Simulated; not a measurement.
# Cr, dhcp: geometry optimisation

All numbers below come from DFT, revPBE, plane waves (420 eV) with PAW, scalar-relativistic. The PAW files were generated under PBE, with cores re-solved for the functional.

k-point mesh 14×14×4, Fermi-Dirac smearing 0.1 eV, no spin polarisation. Cell and atoms relax.

Starting structure:

```
Cr
1.0
     2.56926    0.00000    0.00000
    -1.28463    2.22504    0.00000
     0.00000    0.00000    8.39120
Cr
4
Cartesian
  0.0000 0.0000 0.0000
  0.0000 0.0000 4.1956
  0.0000 1.4834 2.0978
  1.2846 0.7417 6.2934
```

Q: What cell does the relaxation end in?

A: P6_3/mmc with a = 2.515 Å, c = 8.835 Å (c/a = 3.514); 12.10 Å³ per atom against 11.99 at the start (0.9 %).

Q: How much energy does the relaxation gain?

A: 18.8 meV per atom.

Path of the relaxation (the plane waves are chosen anew near the end, which can shift the energy a little):

```tsv
step	E − E(final) (meV/atom)	V (Å³/atom)	P (GPa)	max force (eV/Å)
0	18.77	11.993	1.73	0.000
1	14.23	12.070	0.22	0.000
2	3.18	12.309	-3.92	0.000
3	1.89	12.222	-2.47	0.000
4	0.34	12.084	0.14	0.000
5	0.34	12.091	0.00	0.000
6	0.01	12.091	0.10	0.000
7	0.00	12.096	0.01	0.000
8	0.00	12.096	0.01	0.000
```

Spin polarisation is off here; a magnetic state may lie lower.

Timing: the revPBE relaxation behind this (4 atoms in its input) took 40 s of wall time on 2 threads of Arm Neoverse N1. The host was shared, so the time is rough. The program was a development build.
